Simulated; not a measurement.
## BaZnF4: rattling a relaxed structure

The structure comes from a generated guess, relaxed at this level; another structure or a mixture of phases may lie lower.

The calculation used DFT PBE, scalar-relativistic, plane waves, PAW. Plane waves to 420 eV, a k mesh through Γ of 4×4×4 on the computed 12-atom cell and Gaussian smearing (0.02 eV); no spin polarisation.

The cell below (12 atoms, space group P4/mbm (No. 127)) is relaxed within its symmetry.

```xyz
12
Lattice="5.9669 0.0000 0.0000 0.0000 5.9669 0.0000 0.0000 0.0000 5.7605" Properties=species:S:1:pos:R:3 pbc="T T T"
Ba    2.9834    2.9834    0.0000
Ba    0.0000    0.0000    0.0000
Zn    0.0000    2.9834    2.8803
Zn    2.9834    0.0000    2.8803
F     3.9917    1.0082    1.5181
F     1.9752    4.9587    1.5181
F     1.0082    1.9752    4.2424
F     4.9587    3.9917    4.2424
F     1.9752    4.9587    4.2424
F     3.9917    1.0082    4.2424
F     4.9587    3.9917    1.5181
F     1.0082    1.9752    1.5181
```

For the test it was strained at random (σ = 1.5 % a component), the atoms were moved at random (σ = 0.10 Å), and all was relaxed again on a coarse 2×2×2 mesh (in the run’s order of axes) with 0.10 eV smearing, with no symmetry imposed.

Q: Does it come back?

A: It doesn't return. The energy falls by 22 meV/atom on that mesh, the volume changes by -0.9 %, and the end has space group P2_1 (No. 4) at a loose tolerance. Relaxed again on a 4×4×4 mesh with 0.02 eV smearing, the new structure lies 22 meV/atom below the first (mesh in the axes of the run's cell; the cell below is made exact in the group named). Space group P2_1 (No. 4), monoclinic, a = 5.711 Å, b = 5.961 Å, c = 5.963 Å, β = 93.1°. Around Ba lie 7 F at 2.59–2.81 Å and 1 F at 3.17 Å; Zn is surrounded by 5 F at 1.93–2.15 Å; F on its first site is surrounded by 2 Zn at 2.09–2.15 Å, 1 F at 2.73 Å, 1 Ba at 2.81 Å, 3 F at 2.91–2.92 Å, 3 F at 3.16–3.31 Å and 1 Ba at 3.17 Å; F on its second site is surrounded by 1 Zn at 1.93 Å and 2 Ba at 2.62–2.68 Å; 2 more sites not described.

Space group P2_1 (No. 4). a = 5.711 Å, b = 5.961 Å, c = 5.963 Å, α = 90.00°, β = 93.11°, γ = 90.00°
```json
{"atom": "Ba", "site": "2a", "symmetry": "1", "x": "0.0158", "y": "0.5088", "z": "0.2686"}
{"atom": "Zn", "site": "2a", "symmetry": "1", "x": "0.4682", "y": "0.9590", "z": "0.2045"}
{"atom": "F", "site": "2a", "symmetry": "1", "x": "0.3526", "y": "0.6956", "z": "0.9967"}
{"atom": "F", "site": "2a", "symmetry": "1", "x": "0.2377", "y": "0.3636", "z": "0.6496"}
{"atom": "F", "site": "2a", "symmetry": "1", "x": "0.7162", "y": "0.3305", "z": "0.5413"}
{"atom": "F", "site": "2a", "symmetry": "1", "x": "0.8076", "y": "0.6432", "z": "0.8850"}
```

Wall time of the runs with 12 atoms in the input, where recorded: PBE single point, 5.5 s; PBE cell relaxation (3 runs), 2.2 to 4.5 min each. They ran on one thread of Arm Neoverse V1. Launch command: `dft run input.yaml --threads 1 --pin off --max-ram 2560MiB --backend cpu --events-out ev --progress --plain --runs-dir out`. This isn't a like-for-like benchmark. The hosts were shared, so the times are rough. The program was a development build.
